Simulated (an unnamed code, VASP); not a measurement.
# Si5Ge3 in two plane-wave programs, part 2 of 2

One calculation is typed for both programs; each brings its own data sets. How far apart do they land? The cell is generated by rule, not measured, and may not be a known phase. The cell is taken from a series of runs on this material, whose earlier steps may have relaxed, scaled, displaced or heated it; both programs get it as it stands.

VASP 6.6.1 and the unnamed code.

So far: Starting point; VASP: relaxation of cell and atoms, PBEsol.

### 2. VASP: relaxation of cell and atoms, PBEsol (continued)

Level of this step: PBEsol; plane waves and PAW (Si, Ge_d); invented cell (VASP).

Numbers of over 12 decimals in the logs are rounded to 6 here.

Parts of OUTCAR (step 2):

```text
ion  position               nearest neighbor table
   1  0.503  0.997  0.503-   3 2.36   4 2.36   5 2.36   8 2.40
   2  0.997  0.503  0.503-   3 2.36   4 2.36   5 2.36   8 2.40
   3  0.750  0.750  0.255-   1 2.36   2 2.36   6 2.40   7 2.40
   4  0.750  0.250  0.745-   1 2.36   2 2.36   6 2.40   7 2.40
   5  0.250  0.750  0.745-   1 2.36   2 2.36   6 2.40   7 2.40
   6  0.997  0.997  0.997-   3 2.40   4 2.40   5 2.40   8 2.43
   7  0.503  0.503  0.997-   3 2.40   4 2.40   5 2.40   8 2.43
   8  0.250  0.250  0.256-   1 2.40   2 2.40   6 2.43   7 2.43

  LATTYP: Found a base centered orthorhombic cell.
 ALAT       =     7.7955807336
 B/A-ratio  =     1.0006708624
 C/A-ratio  =     0.7071836196

 Subroutine GETGRP returns: Found  4 space group operations
 (whereof  2 operations were pure point group operations)

The static configuration has the point symmetry C_1h.
 The point group associated with its full space group is C_2v.

   k-points           NKPTS =    216   k-points in BZ     NKDIM =    216   number of bands    NBANDS=     39

   dimension x,y,z NGX =    40 NGY =   40 NGZ =   40
   dimension x,y,z NGXF=    80 NGYF=   80 NGZF=   80

   ENCUT  =  500.0 eV  36.75 Ry    6.06 a.u.  10.05 10.05 10.05*2*pi/ulx,y,z

   NELECT =      62.0000    total number of electrons

 k-points in reciprocal lattice and weights: Points of the shifted mesh
   0.08333333  0.08333333  0.08333333       0.005
   0.08333333  0.08333333  0.25000000       0.005
   0.08333333  0.08333333  0.41666667       0.005
   0.08333333  0.08333333  0.58333333       0.005
   0.08333333  0.08333333  0.75000000       0.005
   0.08333333  0.08333333  0.91666667       0.005
   0.08333333  0.25000000  0.08333333       0.005
   0.08333333  0.25000000  0.25000000       0.005
   0.08333333  0.25000000  0.41666667       0.005
[...]
0.91666667  0.91666667  0.75000000       0.005
   0.91666667  0.91666667  0.91666667       0.005

 average (electrostatic) potential at core
       1 -83.6511       2 -83.6511       3 -83.7038       4 -83.7031       5 -83.7031
       6 -73.2096       7 -73.2096       8 -73.2341

 E-fermi :   5.5699

 k-point     1 :       0.0833    0.0833    0.0833
  band No.  band energies     occupation
    ...
     27       2.5469      2.00000
     28       2.5910      2.00000
     29       4.4209      2.00000
     30       5.2577      2.00000
     31       5.2694      2.00000
     32       5.8435      0.00000
     33       6.1342      0.00000
     34       6.3407      0.00000
     35       6.4626      0.00000
     36       6.7287      0.00000
    ...

 k-point     2 :       0.0833    0.0833    0.2500
  band No.  band energies     occupation
    ...
     27       2.4227      2.00000
     28       2.7609      2.00000
     29       3.2637      2.00000
     30       4.5955      2.00000
     31       4.7602      2.00000
     32       6.1678      0.00000
     33       6.6596      0.00000
     34       7.0452      0.00000
     35       7.1208      0.00000
     36       7.7619      0.00000
    ...

 k-point     3 :       0.0833    0.0833    0.4167
  band No.  band energies     occupation
    ...
     27       2.0802      2.00000
     28       2.9701      2.00000
     29       3.1958      2.00000
     30       3.8224      2.00000
     31       3.8396      2.00000
     32       6.4506      0.00000
     33       7.0462      0.00000
     34       8.0610      0.00000
     35       8.3348      0.00000
     36       8.5044      0.00000
    ...

  Total        0.0045381      0.0045381      0.0031670     -0.0065173      0.0000000      0.0000000
  in kB        0.0433832      0.0433832      0.0302756     -0.0623037      0.0000000      0.0000000
  external PRESSURE =       0.0390140 kB  Pullay stress =       0.0000000 kB

  energy-cutoff  :      500.00
  volume of cell :      167.60
      direct lattice vectors                 reciprocal lattice vectors
     5.513898591 -0.001667096  0.000000000     0.181359899  0.000054833  0.000000000
    -0.001667096  5.513898591  0.000000000     0.000054833  0.181359899  0.000000000
    -0.000000000 -0.000000000  5.512481753     0.000000000  0.000000000  0.181406496

 POSITION                                       TOTAL-FORCE (eV/Angst)
 -----------------------------------------------------------------------------------
      2.76994      5.49840      2.77050        -0.000487      0.000487      0.000174
      5.49840      2.76994      2.77050         0.000487     -0.000487      0.000174
      4.13417      4.13417      1.40686        -0.000000      0.000000     -0.003112
      4.13501      1.37722      4.10610        -0.000000      0.000000      0.000763
      1.37722      4.13501      4.10610        -0.000000      0.000000      0.000763
      5.49646      5.49646      5.49642         0.000995      0.000995      0.001568
      2.77188      2.77188      5.49642        -0.000995     -0.000995      0.001568
      1.37806      1.37806      1.40951         0.000000      0.000000     -0.001898
 -----------------------------------------------------------------------------------
    total drift:                               -0.000000     -0.000000      0.002019

  FREE ENERGIE OF THE ION-ELECTRON SYSTEM (eV)
  ---------------------------------------------------
  free  energy   TOTEN  =       -43.4655248714 eV

  energy  without entropy=      -43.4655248714  energy(sigma->0) =      -43.46552487

 reached required accuracy - stopping structural energy minimisation

 total charge
# of ion       s       p       d       tot
------------------------------------------
    1        0.755   0.919   0.000   1.674
    2        0.755   0.919   0.000   1.674
    3        0.757   0.910   0.000   1.667
    4        0.757   0.910   0.000   1.667
    5        0.757   0.910   0.000   1.667
    6        1.114   1.334  10.029  12.476
    7        1.114   1.334  10.029  12.476
    8        1.117   1.317  10.028  12.462
--------------------------------------------------
tot          7.126   8.551  30.085  45.762

[... 3 further parts left out ...]
```

CONTCAR:

```
Si5Ge3
   1.00000000000000
     5.5138985910274450   -0.0016670962323742    0.0000000000000000
    -0.0016670962323742    5.5138985910274450    0.0000000000000000
    -0.0000000000000000   -0.0000000000000000    5.5124817533537067
  Si              Ge
     5     3
Direct
     0.5026583630272106    0.9973416369727894    0.5025864968273785
     0.9973416369727894    0.5026583630272106    0.5025864968273785
     0.7500000000000000    0.7500000000000000    0.2552139992026112
     0.7500000000000000    0.2500000000000000    0.7448730279618595
     0.2500000000000000    0.7500000000000000    0.7448730279618595
     0.9971394564894928    0.9971394564894928    0.9970867069902409
     0.5028605435105072    0.5028605435105072    0.9970867069902409
     0.2500000000000000    0.2500000000000000    0.2556935373384325
```

The run keeps the 4 symmetry operations of its start, so it cannot find a distortion of lower symmetry.

### 3. The unnamed code: relaxation of cell and atoms, PBEsol

The unnamed code runs on its PAW soft_1 files.

The same cell, functional and mesh now go to the unnamed code, which takes its cutoff from its data sets.

The input, input.yaml:

```yaml
crystal:
  lattice:
    - [5.5141565823, -0.0018492375, 0.0]
    - [-0.0018492375, 5.5141565823, 0.0]
    - [0.0, 0.0, 5.5129066315]
  atoms:
    - { symbol: Si, position: [0.5026984346, -0.0026984346, 0.5026297337] }
    - { symbol: Si, position: [-0.0026984346, 0.5026984346, 0.5026297337] }
    - { symbol: Si, position: [0.75, 0.75, 0.255298335] }
    - { symbol: Si, position: [0.75, 0.25, 0.7447922421] }
    - { symbol: Si, position: [0.25, 0.75, 0.7447922421] }
    - { symbol: Ge, position: [-0.0028814572, -0.0028814572, -0.0029289694] }
    - { symbol: Ge, position: [0.5028814572, 0.5028814572, -0.0029289694] }
    - { symbol: Ge, position: [0.25, 0.25, 0.2557156522] }
kpoints:
  mp_grid: { grid: [6, 6, 6], shift: [0.5, 0.5, 0.5] }
hamiltonian:
  xc: pbesol
  pseudopotentials: { kind: paw, paw: { folder: soft_1 }, xc_functional: pbe }
scf:
  occupations: { method: fixed }
output:
  forces: true
  stress: true
  eigenvalues: true
relax:
  adjacent_minimum: "off"
  f_tol: 0.001
  max_steps: 60
  cell: { stress_tol: 0.01 }
```

Launch:

```
dft run input.yaml --threads 8 --pin off --max-ram 16384MiB --backend cpu --events-out ev --progress --plain --runs-dir out
```

Log:

```text
Engine: dft, aarch64-unknown-linux-gnu
Pseudopotentials: kind: paw
Pseudopotential: Si, paw, valence charge 4, recommended cutoff 420 eV (normal), soft_1/Si.paw
Pseudopotential: Ge, paw, valence charge 14, recommended cutoff 420 eV (normal), soft_1/Ge.paw
Functional definition: PBEsol
  exchange = pbesol_x
  correlation = pbesol_c
Crystal: 8 atoms, lattice volume = 167.625 Å³
Basis set: ecut = 420 eV, 3239 PW (Γ), exchange–correlation on 80×80×80 points (8 copies of the dense FFT grid, shifted against one another)
Bands: 39, of which v1, the nominal top of the filled ones, is band 31 counted from 1 (30 counted from 0)
Symmetry: 4 space group operations
Space group: Cmm2 (ITA 35), of the structure as read, at distance tolerance 5.5e-5 Å
k-points: 36 of 216 (time reversal used)
Non-local potential: Si, projectors of the file, l = 0: 2, l = 1: 2, l = 2: 1
Non-local potential: Ge, projectors of the file, l = 0: 2, l = 1: 2, l = 2: 3, l = 3: 1
PAW form: soft (Blöchl's): semilocal exchange-correlation on the pseudo side does not see the compensation charge
PAW frozen core: Si, regenerated for the run's functional, and the local potential with it (the file was generated under x = pbe(κ = 0.804, μ = 0.219515), c = pbe(β = 0.066725))
PAW frozen core: Ge, regenerated for the run's functional, and the local potential with it (the file was generated under x = pbe(κ = 0.804, μ = 0.219515), c = pbe(β = 0.066725))
PAW one-centre angular grid: Si, 110 points (default); XC on 64 Gauss nodes
PAW one-centre angular grid: Ge, 590 points (default); XC on 64 Gauss nodes
Initial density: superposition of atomic densities (chi_scale 0.1, normalization cell, long waves kept (reshape's long-wave potential 0.01 eV rms))
Initial wavefunctions: pseudopotential atomic-orbital guess
Functional: x = pbesol(κ = 0.804, μ = 0.123457), c = pbesol(β = 0.046)
SCF iter   1: F=—  HF=-15868.549564 eV  |F-HF|=—  |Δ(HF+E_count)|=         —  Δρ=4.24e-2  dr2=2.66e0  ethr=3.10e-3  ⟨swp⟩=5.0  Hψ=5237  notcnv=0  defer=160
preconditioner: auto → Resta (q_TF=auto, 2.312 Å⁻¹)  ε∞=5.0  [insulator: Δε(μ)=0.773 eV  Ē_g=8.127 eV  n_scr=32 (ndim 8)  ℏωp=16.2 eV  f_vac=0.000  ε∞_Penn≈5.0]
SCF iter   2: F=—  HF=-15868.115737 eV  |F-HF|=—  |Δ(HF+E_count)|=   4.34e-1  Δρ=2.49e-2  dr2=9.44e-1  ethr=3.10e-3  ⟨swp⟩=2.0  Hψ=1769  notcnv=0  defer=207
SCF iter   3: F=—  HF=-15867.903549 eV  |F-HF|=—  |Δ(HF+E_count)|=   2.12e-1  Δρ=2.83e-3  dr2=1.50e-2  ethr=1.52e-3  ⟨swp⟩=2.5  Hψ=1831  notcnv=0  defer=214
SCF iter   4: F=—  HF=-15867.892296 eV  |F-HF|=—  |Δ(HF+E_count)|=   1.13e-2  Δρ=1.71e-3  dr2=5.78e-3  ethr=2.43e-5  ⟨swp⟩=2.8  Hψ=2524  notcnv=0  defer=216
SCF iter   5: F=—  HF=-15867.894177 eV  |F-HF|=—  |Δ(HF+E_count)|=   1.88e-3  Δρ=5.54e-4  dr2=6.66e-4  ethr=9.32e-6  ⟨swp⟩=2.2  Hψ=2490  notcnv=0  defer=216
SCF iter   6: F=—  HF=-15867.894778 eV  |F-HF|=—  |Δ(HF+E_count)|=   6.02e-4  Δρ=8.20e-5  dr2=1.30e-5  ethr=1.07e-6  ⟨swp⟩=2.0  Hψ=1941  notcnv=0  defer=216
SCF iter   7: F=—  HF=-15867.894798 eV  |F-HF|=—  |Δ(HF+E_count)|=   1.93e-5  Δρ=1.17e-5  dr2=1.81e-7  ethr=2.09e-8  ⟨swp⟩=2.0  Hψ=2340  notcnv=0  defer=148
SCF iter   8: F=—  HF=-15867.894798 eV  |F-HF|=—  |Δ(HF+E_count)|=   2.20e-7  Δρ=5.60e-6  dr2=4.75e-8  ethr=1.61e-10  ⟨swp⟩=13.9  Hψ=8216  notcnv=0
SCF iter   9: F=-15867.894798 eV  HF=-15867.894798 eV  |F-HF|=1.50e-9  |Δ(HF+E_count)|=   2.52e-8  Δρ=1.27e-6  dr2=2.58e-9  ethr=7.66e-11  ⟨swp⟩=4.0  Hψ=4366  notcnv=0
SCF 1 converged in 9 iterations: F = -15867.894798 eV  dr2 = 2.58e-9
  greatest PAW one-centre occupation: 0.998 electrons in one spin orbital (limit 2), on the Ge atom at site 7 (counted from 0), in its partial waves of l = 2
relax step   1: F+E_penalty+E_count = -15867.89479788 eV  Δ(F+E_penalty+E_count) = +0.000e0 eV  max|allowed force component| = 8.598e-4 eV/Å  Δτ_max = 0.0000 Å  P = -0.002 GPa  Ω = 167.625 Å³  (9 SCF iters, dr2 threshold 1.00e-7 eV, accepted)
Initial density: handed on by an earlier stage of this run
Initial wavefunctions: pseudopotential atomic-orbital guess (no wavefunctions were taken with the density)
iter 1 solved again at ethr=2.67e-7 eV; its pass at ethr=3.10e-3 eV (dr2=1.66e-4 eV) is discarded
SCF iter   1: F=—  HF=-15867.894795 eV  |F-HF|=—  |Δ(HF+E_count)|=         —  Δρ=1.61e-6  dr2=4.14e-9  ethr=2.67e-7  ⟨swp⟩=3.0  Hψ=8455  notcnv=0  defer=216
eigensolver tolerance schedule: the retry pair's looser diagonalisation over-reported the residual by 40024.90 of it (diagonalisation noise at an unbounded share of the residual, at the tolerance the schedule requests for it); recorded, not acted on — ethr = c·dr2/N_el stays at c = 1.0e-1
preconditioner: auto → Resta (q_TF=auto, 2.312 Å⁻¹)  ε∞=5.1  [insulator: Δε(μ)=0.550 eV  Ē_g=8.001 eV  n_scr=32 (ndim 8)  ℏωp=16.2 eV  f_vac=0.000  ε∞_Penn≈5.1]
SCF iter   2: F=—  HF=-15867.894798 eV  |F-HF|=—  |Δ(HF+E_count)|=   2.66e-6  Δρ=1.29e-6  dr2=2.33e-9  ethr=6.67e-12  ⟨swp⟩=3.9  Hψ=3651  notcnv=0  defer=192
SCF iter   3: F=—  HF=-15867.894798 eV  |F-HF|=—  |Δ(HF+E_count)|=  3.18e-10  Δρ=8.02e-7  dr2=1.01e-9  ethr=3.75e-12  ⟨swp⟩=2.0  Hψ=1859  notcnv=0  defer=192
SCF iter   4: F=—  HF=-15867.894798 eV  |F-HF|=—  |Δ(HF+E_count)|=   1.32e-9  Δρ=2.41e-7  dr2=1.01e-10  ethr=1.63e-12  ⟨swp⟩=2.0  Hψ=2409  notcnv=0  defer=192
SCF iter   5: F=—  HF=-15867.894798 eV  |F-HF|=—  |Δ(HF+E_count)|=  3.46e-11  Δρ=1.77e-7  dr2=3.97e-11  ethr=1.00e-12  ⟨swp⟩=1.0  Hψ=1293  notcnv=0  defer=192
SCF iter   6: F=—  HF=-15867.894798 eV  |F-HF|=—  |Δ(HF+E_count)|=  1.27e-11  Δρ=3.51e-8  dr2=2.27e-12  ethr=1.00e-12  ⟨swp⟩=13.7  Hψ=9391  notcnv=0
SCF iter   7: F=-15867.894798 eV  HF=-15867.894798 eV  |F-HF|=3.64e-12  |Δ(HF+E_count)|=    0.00e0  Δρ=1.16e-8  dr2=1.61e-13  ethr=1.00e-12  ⟨swp⟩=5.0  Hψ=5405  notcnv=0
SCF 2 converged in 7 iterations: F = -15867.894798 eV  dr2 = 1.61e-13
relax step   2: F+E_penalty+E_count = -15867.89479788 eV  Δ(F+E_penalty+E_count) = -2.441e-9 eV  max|allowed force component| = 8.582e-4 eV/Å  Δτ_max = 0.0000 Å  P = -0.002 GPa  Ω = 167.625 Å³  stress off target by 7.73e-3 GPa  SCF on the basis re-selected at this cell (its energy is not comparable with the rows above)  (7 SCF iters)
basis re-selected at this cell: Δ(F+E_penalty+E_count) = -2.441e-9 eV, ΔP = -0.000 GPa vs the last step (what re-selecting the basis moved, of the pressure what is left beyond the Pulay correction that the steps carried, after the strain that the cell walked since its last selection, with what the two solves' SCF thresholds leave and, on support functions, any second-order correction that the steps lacked; it is no m [...]
SCF converged after 7 iterations
Free energy (F): -15867.894798 eV
Harris-Foulkes:  -15867.894798 eV  (|F-HF|=3.64e-12)
Internal energy: -15867.894798 eV  (E = F + TS)
E sigma→0 (E₀):  -15867.894798 eV
Fermi energy:    6.959337 eV
--- Per-component energies (eV) ---
  E_band       = -459.695549
  E_kinetic    = 481.077308
  E_local      = -8072.827214  (includes V_loc(G=0)·N_el)
  E_nonlocal   = 773.680497
  E_hartree    = 3839.057156
  E_xc         = -492.519324
  E_vxc        = -434.145143  (∫ρ·V_xc dr)
  E_paw        = -8407.214499  (= ΣΔE_a)
  E_vpaw       = -885.595569  (= ΣTr[D̂ρ^β])
  E_aug_tail   = 0.000244  (compensation charges beyond the density's cutoff)
  E_ewald      = -3992.060583
  E_core_change = 2.911617  (= ΣΔE_core)
  E_smearing   = -0.000000  (= −TS)
  E_closure    = 0.000000  (closes the sum)
  Σ components = -15867.894798   (vs F -15867.894798, Δ=0.00e0)
--- Forces (eV/Å), atoms counted from 1 ---
  atom   1  Si     0.00046991    -0.00046991     0.00045893
  atom   2  Si    -0.00046991     0.00046991     0.00045893
  atom   3  Si    -0.00000000     0.00000000     0.00085821
  atom   4  Si     0.00000000     0.00000000    -0.00074486
  atom   5  Si    -0.00000000     0.00000000    -0.00074486
  atom   6  Ge    -0.00003846    -0.00003846    -0.00027599
  atom   7  Ge     0.00003846     0.00003846    -0.00027599
  atom   8  Ge     0.00000000     0.00000000     0.00026567
  max |Σ_I F_I| component: 4.07e-8 eV/Å
--- Stress (GPa, compression-positive) ---
       -0.002177      -0.005556       0.000000
       -0.005556      -0.002177       0.000000
        0.000000       0.000000      -0.002902
  P = ⅓ Tr σ = -0.0024 GPa (-0.024 kbar)
--- Band table (eV; the first three rows and the last of 36) ---
  k-point 0: bands = [... 27 lower, 4.2563, 6.0830, 6.9208, 6.9334, 7.5089, 7.7991, 8.0055, 8.1274, ... 4 higher]
  k-point 1: bands = [... 27 lower, 4.4250, 4.9259, 6.2597, 6.4230, 7.8331, 8.3238, 8.7090, 8.7849, ... 4 higher]
  k-point 2: bands = [... 27 lower, 4.6333, 4.8596, 5.4869, 5.5041, 8.1154, 8.7097, 9.7232, 9.9978, ... 4 higher]
  k-point 35: bands = [... 27 lower, 5.5853, 5.6505, 5.8958, 6.0324, 7.9863, 8.5711, 8.6985, 8.8548, ... 4 higher]
--- Relaxed structure (1 steps of the walk, 1 accepted, 1 SCFs on fresh bases) ---
  F+E_penalty+E_count = -15867.89479788 eV   max|allowed force component| = 8.582e-4 eV/Å   (the final SCF, on the basis selected at the relaxed cell)
  cell:  # Å, volume = 167.6250 Å³
    - [5.5141565823, -0.0018492375, 0.0]
    - [-0.0018492375, 5.5141565823, 0.0]
    - [0.0, 0.0, 5.5129066315]
  atoms:
    - { symbol: Si, position: [0.502698, -0.00269843, 0.5026297337] }
    - { symbol: Si, position: [-0.00269843, 0.502698, 0.5026297337] }
    - { symbol: Si, position: [0.750000, 0.750000, 0.255298335] }
    - { symbol: Si, position: [0.75, 0.25, 0.7447922421] }
    - { symbol: Si, position: [0.25, 0.75, 0.7447922421] }
    - { symbol: Ge, position: [-0.0028814572, -0.0028814572, -0.00292897] }
    - { symbol: Ge, position: [0.5028814572, 0.5028814572, -0.00292897] }
    - { symbol: Ge, position: [0.25, 0.25, 0.2557156522] }
```

Run time: 9.2 s. Hardware: 8 threads of Arm Neoverse V2, shared host; peak memory 0.68 GiB.

### 4. Side by side

Known differences besides the potentials themselves: fixed occupations in the unnamed code, narrow Gaussian smearing in VASP; the cutoff is 420 eV in the unnamed code and 500 eV in VASP; the unnamed code makes its cores anew for this functional, VASP keeps those of its PBE data sets; the unnamed code adds a Pulay correction to the stress that steers its cell, VASP none. Total energies have different zeros and are not compared.

Both answers:

```
                                         quantity  unnamed   VASP  difference
                                      volume (Å³)  167.62  167.60     +0.02 %
edge a after relaxation, in the typed setting (Å)   5.514   5.514     +0.01 %
edge c after relaxation, in the typed setting (Å)   5.513   5.513     +0.01 %
```

### 5. Outcome

```yaml
difference_in_volume_relaxation_of_cell_and_atoms_pbesol: 0.017 %
```

The difference in volume is 0.017 % (relaxation of cell and atoms, PBEsol), within the 1.2 % picked in this series as the mark of a large difference, as far as the stopping tolerances let one tell. VASP runs on this material, other cells and data sets included, that failed, so that no pair exists: relaxation of cell and atoms, PBEsol (timeout). Such differences can come from data sets, numerical settings and the points named under the comparisons, not from the functional's error against experiment.

[Lines on the potential files, build, host, timing and source positions are cut from VASP's logs without a mark.]

[Logs are printed without paths, hosts, clocks, repeated set-up lines and the standing remarks that a program may print on its own settings, such as how far it seeks lower states.]

[Hosts, paths, dates, database ids (printed as entryN), source tags and the programs' standing remarks are cut or masked in the printed files.]

[VASP runs that did not converge can be left out without a line of their own.]
